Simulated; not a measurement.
**Structure search: one Al3Si2I candidate**

All numbers below come from DFT PBE, scalar-relativistic, plane waves, PAW. Cutoff 420 eV, Gaussian smearing, Γ-centred meshes. Cell and atoms relax first on a coarse mesh, the cell is then made exact in the group found at 0.06 to 0.08 Å, and last on a converged mesh; the steps can't lower the symmetry of their start. No spin polarisation.

The guess for Al3Si2I was made by a generator: species swapped into a database cell of Ag3AuS2 (P1, No. 1), with Al on the Ag sites, Si on the S sites and I on the Au sites. Its size is a rough estimate.

```
Al Si I
1.0
     4.66442    0.00000    0.00000
     0.75380    4.73768    0.00000
     0.50220    0.06935    5.73281
Al Si I
3 2 1
Direct
  0.81635 0.54451 0.04354
  0.43759 0.98514 0.26846
  0.01172 0.28395 0.60253
  0.01526 0.01117 0.02358
  0.54193 0.44119 0.44626
  0.30215 0.73404 0.74063
```

The zero of energy is the elements' standard structures at the same level; no fitted shifts are applied.

Question: What does it relax into?

Answer: The symmetry stays P1 (No. 1). The volume per atom grows by 11.0 %, from 21.1 to 23.4 Å³. The shortest distance goes from 2.32 Å (Si–I) to 2.45 Å (Al–Si). The end is written in a standard setting, so origin, axes and order of atoms can differ from the start's. Conventional cell: a = 4.302 Å, b = 4.336 Å, c = 8.111 Å, α = 74.8°, β = 75.0°, γ = 90.0°. Al on its first site is surrounded by 4 Si at 2.51–2.60 Å, 1 Al at 2.86 Å, 2 Al at 3.05–3.08 Å and 1 Al at 3.25 Å; Al on its second site is surrounded by 4 Si at 2.51–2.59 Å, 1 Al at 2.86 Å, 2 Al at 3.05–3.08 Å and 1 Al at 3.25 Å; Al on its third site is surrounded by 2 Si at 2.45–2.46 Å, 2 I at 2.81 Å and 2 I at 3.32 Å; Si on its first site is surrounded by 5 Al at 2.45–2.59 Å; I has 2 Al at 2.81 Å; 1 more site not described.

```cif
data_structure
_symmetry_space_group_name_H-M 'P1'
_symmetry_Int_Tables_number 1
_cell_length_a 4.3023
_cell_length_b 4.3364
_cell_length_c 8.1111
_cell_angle_alpha 74.811
_cell_angle_beta 74.966
_cell_angle_gamma 89.994
_cell_volume 140.67
loop_
_atom_site_label
_atom_site_type_symbol
_atom_site_symmetry_multiplicity
_atom_site_Wyckoff_symbol
_atom_site_fract_x
_atom_site_fract_y
_atom_site_fract_z
_atom_site_occupancy
Al1 Al 1 a 0.48272 0.20054 0.81162 1
Al2 Al 1 a 0.01740 0.67006 0.81321 1
Al3 Al 1 a 0.74929 0.83790 0.31373 1
Si1 Si 1 a 0.88444 0.07307 0.99180 1
Si2 Si 1 a 0.61645 0.79799 0.63229 1
I1 I 1 a 0.24970 0.42043 0.31234 1
```

Question: Give its energy and gap.

Answer:

| Property | Result |
| --- | --- |
| Energy over the elements | +0.03 eV/atom |
| Gap on the 8×8×4 mesh of the 6-atom cell | 0 eV (the bands overlap slightly) |

The formation energy is too near zero to say whether this cell lies below the elements.

The last run used Gaussian smearing of 0.10 eV. Spin–orbit coupling, which can matter for I, is left out. The zero gap may come from the functional, which often closes small gaps, or the cell may be a true semimetal. The reference form of I is held partly by dispersion forces, which this level lacks.

Time and hardware: 3 of the runs behind this (inputs of 6 atoms; 1 unconverged or failed) lasted 50 s to 2.9 min of wall time each, on one thread of Arm Neoverse V2. Launch command: `dft run input.yaml --threads 1 --pin off --max-ram 2560MiB --backend cpu --events-out ev --progress --plain --runs-dir out`. The hosts were shared, so the times are rough. The program was a development build.
